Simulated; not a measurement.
## What a change of settings does to a run on PbO2

The cell was built from the fluorite type and relaxed in the same program, and has space group Fm-3m; it needn't be a known or the stable phase.

First run: DFT, PBE, all-electron LAPW, scalar-relativistic.

Command: `dft run input.yaml --threads 1 --pin off --max-ram 3072MiB --backend cpu --events-out ev --progress --plain --runs-dir out` The run took about 39 s on 1 thread of a shared machine.

```yaml
crystal:
  lattice:
    - [0.0, 2.7038654325, 2.7038654325]
    - [2.7038654325, 0.0, 2.7038654325]
    - [2.7038654325, 2.7038654325, 0.0]
  atoms:
    - { symbol: Pb, position: [0.0, 0.0, 0.0] }
    - { symbol: O, position: [0.25, 0.25, 0.25] }
    - { symbol: O, position: [0.75, 0.75, 0.75] }
kpoints:
  mp_grid: { grid: [11, 11, 11] }
  band_path:
    path:
      - [0.0, 0.0, 0.0]
      - [0.5, 0.0, 0.5]
      - [0.625, 0.25, 0.625]
      - [0.375, 0.375, 0.75]
      - [0.0, 0.0, 0.0]
      - [0.5, 0.5, 0.5]
      - [0.5, 0.25, 0.75]
      - [0.5, 0.0, 0.5]
    npoints: 8
scf:
  occupations: { method: fermi_dirac, width: 0.08 }
hamiltonian:
  xc: pbe
  pseudopotentials: { kind: all_electron, lapw: { basis_error: 0.001 } }
output:
  forces: true
  stress: true
  eigenvalues: true
  populations: true
  dos: { projected: true, de: 0.2, e_range: [-14, 8] }
```

Result: converged; pressure 0.04 GPa; no gap on the k mesh; 8 SCF iterations.

No spin–orbit coupling, which matters for the heavy atoms here.

The input is then changed:

```diff
@@ -23,4 +23,5 @@
 scf:
   occupations: { method: fermi_dirac, width: 0.08 }
+  convergence: { dr2_threshold: 1.0e-05 }
 hamiltonian:
   xc: pbe
@@ -31,4 +32,3 @@
   eigenvalues: true
   populations: true
-  dos: { projected: true, de: 0.2, e_range: [-14, 8] }
```

Question: What does the second run give?

Answer: It converged; energy at zero smearing 0.0 meV/atom from the first run; pressure 0.04 GPa; no gap on the k mesh; 7 SCF iterations.

The results part of its log:

```
SCF 1 converged in 7 iterations: F = -572160.478183 eV  dr2 = 2.87e-7
NSCF: frozen V_eff on 57 k-points
SCF converged after 7 iterations
Free energy (F): -572160.478183 eV
Harris-Foulkes:  -572160.478183 eV  (|F-HF|=6.07e-8)
Internal energy: -572160.467713 eV  (E = F + TS)
E sigma→0 (E₀):  -572160.472948 eV
Entropy (-TS):   -0.010471 eV (-3.490 meV/atom)
Fermi energy:    13.354484 eV
--- Per-component energies (eV) ---
  E_band       = -7943.698209
  E_kinetic    = 659050.570566
  E_xc         = -11045.796153
  E_electrostatic = -1220165.242126  (all electrons and nuclei)
  E_smearing   = -0.010471  (= −TS)
  E_closure    = 0.000000  (closes the sum)
  E_atoms      = -572144.850358  (free atoms, spherical and without spin; not in F)
  Σ components = -572160.478183   (vs F -572160.478183, Δ=0.00e0)
  Basis errors (estimates in eV, not in F): energy 4.0e-4 per atom: plane waves 3.6e-4 (2.1e-4 summed), levels above the bands 1.2e-94, relativity 2.8e-8, radial functions 3.3e-5, core shells 3.7e-8; eigenvalues (radial functions only) 1.3e-5; not estimated: angular momenta, meshes, grids; target (lapw.basis_error) 1.0e-3; muffin-tin radii O 1.033 Å, Pb 1.309 Å
--- Forces (eV/Å), atoms counted from 1 ---
  atom   1  Pb    -0.00000000     0.00000000    -0.00000000
  atom   2  O     -0.00000000     0.00000000    -0.00000000
  atom   3  O      0.00000000     0.00000000    -0.00000000
  max |Σ_I F_I| component: 1.62e-17 eV/Å
--- Stress (GPa, compression-positive) ---
        0.041508      -0.000000       0.000000
       -0.000000       0.041508      -0.000000
        0.000000      -0.000000       0.041508
  P = ⅓ Tr σ = 0.0415 GPa (0.415 kbar)
--- Band table (eV; the first three rows and the last of 56) ---
  k-point 0: bands = ["-491.3875", "-491.3875", "-382.3927", "-382.3927", "-382.3806", "-382.3806", "-382.3806", "-124.8216", "-113.8111", "-113.8111", "-113.8111", "-113.8044", "-113.8044", "-113.8044", "-113.7960", "-66.6909", "-66.6909", "-66.6909", "-5.2161", "-2.4251", "-2.4251", "-2.4251", "-2.4232", "-2.1941", "-2.1941", "10.5347", "11.3022", "11.3022", "11.3022", "12.0688", "12.0688", "12.0688", "20.2576", "20.2576", "20.2576", "25.0459", "28.8399", "28.8399"]
  k-point 1: bands = ["-491.3875", "-491.3875", "-382.3927", "-382.3927", "-382.3806", "-382.3806", "-382.3806", "-124.8216", "-113.8111", "-113.8111", "-113.8111", "-113.8044", "-113.8044", "-113.8044", "-113.7960", "-66.6910", "-66.6909", "-66.6909", "-5.1496", "-2.9171", "-2.4152", "-2.4152", "-2.1948", "-2.1948", "-1.9230", "9.8460", "11.1369", "11.2315", "11.2315", "12.0554", "12.0554", "12.8153", "20.0709", "20.4283", "20.4283", "25.6941", "28.7632", "28.7632"]
  k-point 2: bands = ["-491.3875", "-491.3875", "-382.3927", "-382.3927", "-382.3806", "-382.3806", "-382.3806", "-124.8215", "-113.8111", "-113.8111", "-113.8111", "-113.8044", "-113.8044", "-113.8044", "-113.7960", "-66.6911", "-66.6910", "-66.6910", "-4.9700", "-3.3368", "-2.3913", "-2.3913", "-2.1937", "-2.1937", "-1.4852", "8.7641", "10.8630", "11.0518", "11.0518", "12.0148", "12.0148", "13.8792", "19.8445", "20.9011", "20.9011", "27.1100", "28.6042", "28.6042"]
  k-point 55: bands = ["-491.3875", "-491.3875", "-382.3927", "-382.3927", "-382.3806", "-382.3806", "-382.3806", "-124.8215", "-113.8111", "-113.8111", "-113.8111", "-113.8044", "-113.8044", "-113.8044", "-113.7960", "-66.6915", "-66.6914", "-66.6912", "-4.2503", "-4.1610", "-2.2654", "-2.1830", "-2.1740", "-1.3842", "-1.1869", "5.2794", "8.5842", "10.3979", "11.0078", "12.8600", "13.2265", "15.4985", "21.5122", "21.8719", "22.7144", "24.2374", "29.3195", "30.5354"]
--- Löwdin populations: 3 sites ---
  site symbol       q [e]
     0     Pb     80.6155
     1      O      8.6492
     2      O      8.6492
  spilling = 0.000879 (of n_electrons = 98.000000)
```
